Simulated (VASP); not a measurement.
# GaN (P1) in VASP: single point with PBEsol

Aim: the single point of GaN with PBEsol.

Program: VASP 6.6.1. These are calculated values, not measurements. Logs are shortened: lines on timing, memory, paths and dates and some standing lists are left out, and cuts for length are marked.

## Step 1: The cell of the first run

The typed cell holds 24 atoms: a = 5.964 Å, b = 5.964 Å, c = 8.946 Å, α = 60.00°, β = 60.00°, γ = 60.00°.

## Step 2: Single point, PBEsol

File INCAR:

```
PREC = Accurate
ENCUT = 520
EDIFF = 1E-7
ISMEAR = -1
SIGMA = 0.19
LREAL = Auto
LASPH = True
NELM = 60
ALGO = Normal
ISIF = 2
LWAVE = False
LCHARG = True
GGA = PS
LELF = True
LVHAR = True
NBANDS = 126
LUSENCCL = False
```

File KPOINTS:

```
regular mesh
0
Gamma
  4 4 2
```

File POSCAR:

```
GaN
1.0
    0.0000000000      4.2172730000      4.2172730000
    4.2172730000      0.0000000000      4.2172730000
    6.3259090000      6.3259090000      0.0000000000
Ga N
12 12
Direct
    0.0020651971      0.0038168029     -0.0068544299
   -0.0024622546      0.0011059279      0.3328607794
   -0.0018612739      0.0064374538      0.6638338459
   -0.0007819034      0.5158666513     -0.0014362363
   -0.0058799845      0.4985509594      0.3341787718
    0.0052673849      0.5006116512      0.6612324015
    0.5024954514     -0.0077195619      0.0122895382
    0.4939034063     -0.0117226227      0.3368688200
    0.4980377130     -0.0011270316      0.6724537138
    0.4988879069      0.4859174400      0.0032925703
    0.4975177087      0.4908555837      0.3345636177
    0.5037868073      0.5053745631      0.6613684294
    0.2435858433      0.2660982583      0.1647149840
    0.2698375230      0.2365769302      0.5037920242
    0.2625344624      0.2505520748      0.8198297668
    0.2660497672      0.7481001349      0.1741105508
    0.2380611831      0.7525182742      0.4961615793
    0.2468857245      0.7920178513      0.8366363632
    0.7506010401      0.2448763692      0.1539270483
    0.7564373945      0.2581376638      0.5025491198
    0.7392525928      0.2466930645      0.8338684606
    0.7418814243      0.7248856074      0.1729173625
    0.7458335043      0.7679029790      0.4994818136
    0.7504732323      0.7504699127      0.8346156260
```

Potentials or basis: VASP PAW PBE potentials, release 64 (Ga_d, N).

Run with:

```console
$ cat potpaw_PBE.64/Ga_d/POTCAR potpaw_PBE.64/N/POTCAR > POTCAR
$ mpirun -np 1 vasp_std > vasp.out
```

OUTCAR:

```text
PREC = Accurate
   ENCUT = 520
   EDIFF = 1E-7
   ISMEAR = -1
   LREAL = Auto
   LASPH = True
   NELM = 60
   ISIF = 2
   GGA = PS

 ion  position               nearest neighbor table
   1  0.002  0.004  0.993-  18 1.89  19 2.03  21 2.12  15 2.14  16 2.26  22 2.27   4 2.89   9 2.91

   2  0.998  0.001  0.333-  23 2.05  17 2.05  16 2.08  13 2.16  20 2.16  19 2.18
   3  0.998  0.006  0.664-  20 2.04  21 2.09  14 2.12  24 2.12  17 2.13  18 2.16
   4  0.999  0.516  0.999-  22 1.99  13 2.08  24 2.09  19 2.20  18 2.21  15 2.25   1 2.89   7 2.90
                            10 2.92
   5  0.994  0.499  0.334-  20 2.02  13 2.05  22 2.09  23 2.18  16 2.20  14 2.24
   6  0.005  0.501  0.661-  17 2.05  15 2.09  14 2.11  23 2.12  24 2.15  21 2.19
   7  0.502  0.992  0.012-  16 2.03  22 2.03  21 2.08  13 2.12  24 2.15  15 2.23   8 2.87  10 2.89
                             4 2.90
   8  0.494  0.988  0.337-  17 2.07  23 2.10  14 2.11  22 2.15  13 2.15  19 2.17   7 2.87  12 2.89

   9  0.498  0.999  0.672-  18 1.94  15 2.00  14 2.03  23 2.07  24 2.09  20 2.18   1 2.91
  10  0.499  0.486  0.003-  13 2.01  19 2.02  21 2.08  18 2.14  24 2.18  16 2.19   7 2.89   4 2.92

  11  0.498  0.491  0.335-  16 2.00  22 2.02  14 2.04  17 2.13  20 2.16  19 2.18
  12  0.504  0.505  0.661-  20 2.05  21 2.09  15 2.09  23 2.13  17 2.17  18 2.32   8 2.89
  13  0.244  0.266  0.165-  10 2.01   5 2.05   4 2.08   7 2.12   8 2.15   2 2.16
  14  0.270  0.237  0.504-   9 2.03  11 2.04   8 2.11   6 2.11   3 2.12   5 2.24
  15  0.263  0.251  0.820-   9 2.00   6 2.09  12 2.09   1 2.14   7 2.23   4 2.25
  16  0.266  0.748  0.174-  11 2.00   7 2.03   2 2.08  10 2.19   5 2.20   1 2.26
  17  0.238  0.753  0.496-   6 2.05   2 2.05   8 2.07  11 2.13   3 2.13  12 2.17
  18  0.247  0.792  0.837-   1 1.89   9 1.94  10 2.14   3 2.16   4 2.21  12 2.32
  19  0.751  0.245  0.154-  10 2.02   1 2.03   8 2.17   2 2.18  11 2.18   4 2.20
  20  0.756  0.258  0.503-   5 2.02   3 2.04  12 2.05  11 2.16   2 2.16   9 2.18
  21  0.739  0.247  0.834-   7 2.08  10 2.08  12 2.09   3 2.09   1 2.12   6 2.19
  22  0.742  0.725  0.173-   4 1.99  11 2.02   7 2.03   5 2.09   8 2.15   1 2.27
  23  0.746  0.768  0.499-   2 2.05   9 2.07   8 2.10   6 2.12  12 2.13   5 2.18
  24  0.750  0.750  0.835-   4 2.09   9 2.09   3 2.12   7 2.15   6 2.15  10 2.18

  LATTYP: Found a face centered orthorhombic cell.
 ALAT       =     5.9641246728
 B/A-ratio  =     1.7320508076
 C/A-ratio  =     2.4494895492

  Lattice vectors:

 A1 = (   6.3259090000,   6.3259090000,   0.0000000000)
 A2 = (   2.1086360000,   6.3259090000,  -4.2172730000)
 A3 = (   0.0000000000,   4.2172730000,   4.2172730000)

Analysis of symmetry for initial positions (statically):
=====================================================================
 Subroutine PRICEL returns:
 Original cell was already a primitive cell.

 Routine SETGRP: Setting up the symmetry group for a
 face centered orthorhombic supercell.

 Subroutine GETGRP returns: Found  1 space group operations
 (whereof  1 operations were pure point group operations)
 out of a pool of  8 trial point group operations.

The static configuration has the point symmetry C_1 .

Analysis of symmetry for dynamics (positions and initial velocities):
=====================================================================
 Subroutine PRICEL returns:
 Original cell was already a primitive cell.

 Routine SETGRP: Setting up the symmetry group for a
 face centered orthorhombic supercell.

 Subroutine GETGRP returns: Found  1 space group operations
 (whereof  1 operations were pure point group operations)
 out of a pool of  8 trial point group operations.

The dynamic configuration has the point symmetry C_1 .

 Subroutine INISYM returns: Found  1 space group operations
 (whereof  1 operations are pure point group operations),
 and found     1 'primitive' translations

----------------------------------------------------------------------------------------

                                     Primitive cell

  volume of cell :     225.0175

  direct lattice vectors                    reciprocal lattice vectors
     0.000000000  4.217273000  4.217273000    -0.118560027  0.118560027  0.118560027
     4.217273000  0.000000000  4.217273000     0.118560027 -0.118560027  0.118560027
     6.325909000  6.325909000  0.000000000     0.079040024  0.079040024 -0.079040024

[... 87 lines left out ...]
|     classes:                                                                |
|                                                                             |
|        The reciprocal lattice is body-centered orthorhombic,                |
|        whereas your k-lattice is base-centered monoclinic.                  |
|                                                                             |
|     Results are often still useful ...                                      |
|                                                                             |
 -----------------------------------------------------------------------------

 WARNING: IBZKPT: internal override: KBLOWUP is changed to .FALSE.
      ... skipping the blow-up phase ...

 Subroutine IBZKPT returns following result:
 ===========================================

 Found     20 irreducible k-points:

 Following reciprocal coordinates:
            Coordinates               Weight
  0.000000  0.000000  0.000000      1.000000
  0.250000  0.000000  0.000000      2.000000
  0.500000  0.000000  0.000000      1.000000
  0.000000  0.250000  0.000000      2.000000
  0.250000  0.250000  0.000000      2.000000
  0.500000  0.250000  0.000000      2.000000
[... 12 lines left out ...]
  0.250000  0.500000  0.500000      2.000000
  0.500000  0.500000  0.500000      1.000000
   k-points           NKPTS =     20   k-points in BZ     NKDIM =     20   number of bands    NBANDS=    126
   number of dos      NEDOS =    301   number of ions     NIONS =     24
   total plane-waves  NPLWV = 161280
   dimension x,y,z NGX =    48 NGY =   48 NGZ =   70
   dimension x,y,z NGXF=    96 NGYF=   96 NGZF=  140
   ions per type =              12  12
   NGX,Y,Z   is equivalent  to a cutoff of  13.38, 13.38, 13.01 a.u.
   NGXF,Y,Z  is equivalent  to a cutoff of  26.76, 26.76, 26.02 a.u.
 SYSTEM =  unknown system
   PREC   = accura    normal or accurate (medium, high low for compatibility)
   ISTART =      0    job   : 0-new  1-cont  2-samecut
   ICHARG =      2    charge: 1-file 2-atom 10-const
   ISPIN  =      1    spin polarized calculation?
   LNONCOLLINEAR =      F non collinear calculations
   LSORBIT =      F    spin-orbit coupling
   LASPH  =      T    aspherical Exc in radial PAW
   ENCUT  =  520.0 eV  38.22 Ry    6.18 a.u.  11.09 11.09 16.63*2*pi/ulx,y,z
   NELM   =     60;   NELMIN=  2; NELMDL= -5     # of ELM steps
   EDIFF  = 0.1E-06   stopping-criterion for ELM
   LREAL  =      T    real-space projection
   EDIFFG = 0.1E-05   stopping-criterion for IOM
   NSW    =      0    number of steps for IOM
   IBRION =     -1    ionic relax: 0-MD 1-quasi-New 2-CG
   NFREE  =      0    steps in history (QN), initial steepest desc. (CG)
   ISIF   =      2    stress and relaxation
   ISYM   =      2    0-nonsym 1-usesym 2-fastsym
   POTIM  = 0.5000    time-step for ionic-motion
   TEBEG  =    0.0;   TEEND  =   0.0 temperature during run
   PSTRESS=    0.0 pullay stress
   NELECT =     216.0000    total number of electrons
   NUPDOWN=      -1.0000    fix difference up-down
   EMIN   =  10.00;   EMAX   =-10.00  energy-range for DOS
   EFERMI =   0.00;   METHOD = LEGACY
   ISMEAR =    -1;   SIGMA  =   0.19  broadening in eV -4-tet -1-fermi 0-gaus
   EFERMI_NEDOS =   21; number of points for ismear=-14 and -15
   IALGO  =     38    algorithm
   IMIX   =      4    mixing-type and parameters
     AMIX     =   0.40;   BMIX     =  1.00
     AMIX_MAG =   1.60;   BMIX_MAG =  1.00
  volume/ion in A,a.u.               =       9.38        63.27
  Fermi-wavevector in a.u.,A,eV,Ry     =   1.614931  3.051777 35.484021  2.608002
  Thomas-Fermi vector in A             =   2.709760
   LORBIT       =      0    0 simple, 1 ext, 2 COOP (PROOUT), +10 PAW based schemes
   GGA     = PS    functional components
   LHFCALC =     F    Hartree Fock is set to
   AEXX    =    0.0000 exact exchange contribution
   IVDW    =     0    specifies the selected vdW correction
   LEPSILON=     F    determine dielectric tensor
   LRPA    =     F    only Hartree local field effects (RPA)
 non-spin polarized calculation
  energy-cutoff  :      520.00
  volume of cell :      225.02
 maximum number of plane-waves:      6101
 NGX is ok and might be reduce to    48
   NGX = 23   NGY = 23   NGZ = 33

 number of electron     216.0000004 magnetization

 Free energy of the ion-electron system (eV)
  ---------------------------------------------------
  ext. energy  EPLUGINS =         0.00000000
  ---------------------------------------------------
  free energy    TOTEN  =      -146.02920837 eV

  energy without entropy =     -145.93329208  energy(sigma->0) =     -145.98125022

 E-fermi :   8.5290     XC(G=0): -13.3101

 val. band max:        7.9395048705   @ k =   0.5000   0.5000   0.0000
 cond. band min:       8.5515807504   @ k =   0.0000   0.0000   0.5000
 fundamental gap:      0.6120758799
 Fermi energy:         8.5290405877

 k-point     1 :       0.0000    0.0000    0.0000
  band No.  band energies     occupation
      1      -9.6058      2.00000
      2      -7.9984      2.00000
      3      -7.9095      2.00000
      4      -7.8564      2.00000
      5      -7.7637      2.00000
      6      -7.7180      2.00000
[... 2449 lines left out ...]
    119      14.0571      0.00000
    120      14.2522      0.00000
 [bands above 120 left out]

------------------------ aborting loop because EDIFF is reached ----------------------------------------

  FORCE on cell =-STRESS in cart. coord.  units (eV):
  Direction    XX          YY          ZZ          XY          YZ          ZX
  --------------------------------------------------------------------------------------
  -------------------------------------------------------------------------------------
  Total        6.4482379      5.3102895      5.8200185      0.3303665      0.1337024     -0.2012953
  in kB       45.9129572     37.8104995     41.4398888      2.3522865      0.9519926     -1.4332698
  external PRESSURE =      41.7211152 kB  Pullay stress =       0.0000000 kB

 VOLUME and BASIS-vectors are now :
 -----------------------------------------------------------------------------
  energy-cutoff  :      520.00
  volume of cell :      225.02
      direct lattice vectors                 reciprocal lattice vectors
     0.000000000  4.217273000  4.217273000    -0.118560027  0.118560027  0.118560027
     4.217273000  0.000000000  4.217273000     0.118560027 -0.118560027  0.118560027
     6.325909000  6.325909000  0.000000000     0.079040024  0.079040024 -0.079040024

 POSITION                                       TOTAL-FORCE (eV/Angst)
 -----------------------------------------------------------------------------------
      6.29865      6.29126      0.02481         1.474142      0.362908      0.570030
      2.11031      6.31254      4.21155        -0.147106     -0.434275      0.012028
      4.22650      8.40878      4.23657         0.017540      0.185931     -0.460154
      8.49237     10.53080      6.38953        -1.159179     -0.469106     -0.526783
      4.21651      6.30646      6.29500         0.118838      0.195172      0.547056
      6.29411      4.20511      2.13343         0.563597      0.447429     -0.273826
[... 16 lines left out ...]
      6.39813      6.30506      6.38384        -0.774391      0.155032     -0.853176
      8.44464      8.44465      6.32989        -0.395405      0.513437      0.262168
 -----------------------------------------------------------------------------------
    total drift:                               -0.005536      0.006755      0.002756

  FREE ENERGIE OF THE ION-ELECTRON SYSTEM (eV)
  ---------------------------------------------------
  free  energy   TOTEN  =      -146.0292083683 eV

  energy  without entropy=     -145.9332920796  energy(sigma->0) =     -145.98125022
```

Wall time 3.7 min (1 × NVIDIA H100 80GB with 1 thread of Intel Xeon Platinum 8481C at 2.70GHz (Sapphire Rapids), shared host); peak memory 1.5 GiB.

What came out:

* Free energy: -146.0292 eV
* Pressure: 4.2 GPa
* Largest force: 3.003 eV/Å
* Band gap on the k mesh: 0.61 eV (least direct gap 0.76 eV)

Forces on the atoms (eV/Å):
```
Ga   1.474  0.363  0.570
Ga  -0.147 -0.434  0.012
Ga   0.018  0.186 -0.460
Ga  -1.159 -0.469 -0.527
Ga   0.119  0.195  0.547
Ga   0.564  0.447 -0.274
Ga  -0.796 -1.180 -0.026
Ga   0.338  0.166  0.653
Ga  -0.027  0.395  0.804
Ga   0.418 -0.158  1.217
Ga  -0.133  0.128 -0.176
Ga  -0.037  0.234 -0.735
N   -0.352  0.047 -0.437
N   -0.011 -1.318 -0.109
N    1.736  0.010  0.454
N    0.045 -1.158 -0.849
N    0.593  0.908  0.791
N   -1.951  0.092 -2.281
N   -0.103  0.999 -0.311
N   -0.570 -0.394  0.252
N    0.293 -0.158  0.383
N    0.859  0.431  1.092
N   -0.774  0.155 -0.853
N   -0.395  0.513  0.262
```

Caveat: the k points lie up to 0.43 Å⁻¹ apart; the atoms stand as in a frame of molecular dynamics; the structure was generated, so it needn't be the stable form of GaN; semilocal functionals underestimate gaps, and a narrow one can read as zero; the PAW data sets were made with another functional, which shifts forces and pressure a little. A k mesh can miss the band edges.
